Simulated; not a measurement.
A single-point run of the program (plane waves, PAW) on HfGe₃O₈ on the sites of tetragonal HfO2 (relaxed group Pmm2) (no longer in that coordination), with the lines that name the functional removed. Cell and atoms come from a relaxation with r2SCAN.

```cif
data_structure
_symmetry_space_group_name_H-M 'P 1'
_symmetry_Int_Tables_number 1
_cell_length_a 3.5587
_cell_length_b 6.1750
_cell_length_c 5.6953
_cell_angle_alpha 90.000
_cell_angle_beta 90.000
_cell_angle_gamma 90.000
_cell_volume 125.16
loop_
_atom_site_label
_atom_site_type_symbol
_atom_site_fract_x
_atom_site_fract_y
_atom_site_fract_z
_atom_site_occupancy
Ge1 Ge 0.50000 0.25177 0.54141 1
Hf1 Hf 0.00000 0.00000 0.97773 1
O1 O 0.50000 0.00000 0.36405 1
O2 O 0.00000 0.27643 0.13632 1
O3 O 0.00000 0.25291 0.65915 1
O4 O 0.50000 0.00000 0.81268 1
Ge2 Ge 0.50000 0.74823 0.54141 1
Ge3 Ge 0.00000 0.50000 0.95017 1
O5 O 0.50000 0.50000 0.38497 1
O6 O 0.00000 0.72357 0.13632 1
O7 O 0.00000 0.74709 0.65915 1
O8 O 0.50000 0.50000 0.83663 1
```

```
scf.n_extra_bands = 7 over 58 filled bands (N_el = 116.0): the run solves 65 bands
Pseudopotential: Ge, paw, valence charge 14, recommended cutoff 420 eV
Pseudopotential: Hf, paw, valence charge 26, recommended cutoff 420 eV
Pseudopotential: O, paw, valence charge 6, recommended cutoff 420 eV
Crystal: 12 atoms, lattice volume = 125.156 Å³
Basis set: ecut = 420 eV, 2441 PW (Γ)
Symmetry: 4 space group operations
Space group: Pmm2 (ITA 25)
k-points: 18 of 32 (time reversal used)
hybrid outer 1: dexx = +6.749e-2 eV, tail = 1.21e-3 eV
hybrid outer 2: dexx = +4.886e-6 eV, tail = 2.36e-7 eV, Δε = 7.92e-3 eV, ΔF = 1.48e-2 eV/Å
hybrid outer 3: dexx = +4.702e-9 eV, tail = 3.47e-9 eV, Δε = 1.31e-4 eV, ΔF = 9.85e-5 eV/Å
NSCF: frozen V_eff on 9 k-points
hybrid SCF converged: 3 outer / 16 inner (+4 warm-up)
Free energy (F): -33149.737614 eV
Fermi energy:    9.061742 eV
--- Per-component energies (eV) ---
  E_band       = -689.047958
  E_kinetic    = 2169.739164
  E_local      = -15245.888223
  E_nonlocal   = 395.919461
  E_hartree    = 6660.111019
  E_xc         = -890.032622
  E_vxc        = -962.564266
  E_exx        = -436.653338
  E_paw        = -14051.575989
  E_vpaw       = 506.809982
  E_ewald      = -11751.220330
  E_core_change = -0.157378
--- Forces (eV/Å), atoms counted from 1 ---
  atom   1  Ge      0.00000      0.00549    -0.02868
  atom   2  Hf      0.00000      0.00000    -0.08560
  atom   3  O       0.00000      0.00000      0.23834
  atom   4  O       0.00000      0.03853    -0.15929
  atom   5  O       0.00000      0.02028    -0.00424
  atom   6  O       0.00000      0.00000    -0.05992
  atom   7  Ge      0.00000    -0.00549    -0.02868
  atom   8  Ge      0.00000      0.00000      0.08867
  atom   9  O       0.00000      0.00000      0.25051
  atom  10  O       0.00000    -0.03853    -0.15929
  atom  11  O       0.00000    -0.02028    -0.00424
  atom  12  O       0.00000      0.00000    -0.04758
--- Stress (GPa, compression-positive) ---
       -1.060032       0.000000       0.000000
        0.000000      -1.194582       0.000000
        0.000000       0.000000      -0.676942
  P = ⅓ Tr σ = -0.9772 GPa (-9.772 kbar)
--- Band table (eV; the first three rows and the last of 18) ---
  k-point 0: bands = […, 7.6812, 7.8544, 8.3616, 8.4742, 8.8689, 8.8768, 12.6560, 14.1210, 14.7600, 16.8849, …]
  k-point 1: bands = […, 7.6446, 7.8438, 8.2677, 8.3454, 8.4679, 8.9158, 13.2160, 14.3137, 14.9103, 16.9603, …]
  k-point 2: bands = […, 7.6081, 7.8000, 7.9436, 8.1518, 8.4660, 8.9572, 13.7050, 14.5952, 15.0622, 16.6745, …]
  k-point 17: bands = […, 7.6896, 7.7665, 8.2721, 8.5643, 8.8373, 8.9239, 16.7399, 16.7797, 16.8608, 17.2966, …]
```

bands.tsv, columns around the gap (it counts bands from 0):
```tsv
# k_distance	band_53	band_54	band_55	band_56	band_57	band_58	band_59	band_60	band_61
# fermi_ev = 9.061742
# [0, 0, 0] at k_distance = 0.000000
# [0.5, 0, 0] at k_distance = 0.882785
# [0.5, 0.5, 0] at k_distance = 1.391541
# [0, 0.5, 0] at k_distance = 2.274326
# [0, 0, 0.5] at k_distance = 3.024731
# [0.5, 0, 0.5] at k_distance = 3.907516
# [0.5, 0.5, 0.5] at k_distance = 4.416272
# [0, 0.5, 0.5] at k_distance = 5.299057
# [0.333333, 0.5, 0] at k_distance = 6.105675
# levels_relative_to = fermi_ev
0.000	-1.207	-0.700	-0.588	-0.193	-0.185	3.594	5.059	5.698	7.823
0.883	-0.890	-0.756	-0.681	-0.667	-0.541	5.887	7.462	7.484	7.649
1.392	-1.327	-1.143	-0.892	-0.716	-0.066	6.795	7.074	7.915	8.583
2.274	-1.460	-0.843	-0.595	-0.556	-0.078	5.339	5.376	6.044	7.824
3.025	-1.262	-1.118	-0.910	-0.596	-0.105	4.643	5.533	6.000	7.613
3.908	-1.216	-0.915	-0.902	-0.367	-0.129	6.285	7.304	7.644	7.729
4.416	-1.295	-0.790	-0.497	-0.224	-0.138	7.678	7.718	7.799	8.235
5.299	-1.216	-1.124	-0.592	-0.554	-0.401	5.501	5.517	6.213	7.828
6.106	-1.128	-0.999	-0.646	-0.589	-0.028	6.517	6.735	7.641	8.044
```
In order the rows are Γ, X, S, Y, Z, U, R, T, S–Y (0.33).

Q: Which level of theory was used?
A. PBE0
B. HSE06
C. DDH-PBE0
D. r2SCAN0

A: B. HSE06. The exchange loop and the term E_exx show exact exchange. With HSE06 the valence top lies at Z–U (0.50 of the way from Z) and the conduction bottom at Γ, 3.59 eV higher; the smallest vertical gap, at Γ, is 3.78 eV. Among hybrids the size of the gap and of E_exx follows the share and range of exact exchange. The stress of a hybrid is loosely converged here. The log narrows the family; the member has to be judged from the numbers.

It took 56 s on 1 × NVIDIA H100 80GB HBM3 with 2 threads of AMD EPYC 7R13 Processor (Zen 3), on a shared host; peak host memory 2.7 GiB.

Note: simulated data, non-magnetic, for a generated structure that need not be the stable one.

Spin-orbit coupling is left out, which matters wherever the heavy atoms make up the band edges.

The meshes of the hybrids are coarse, so their gaps aren't converged to the digits shown.
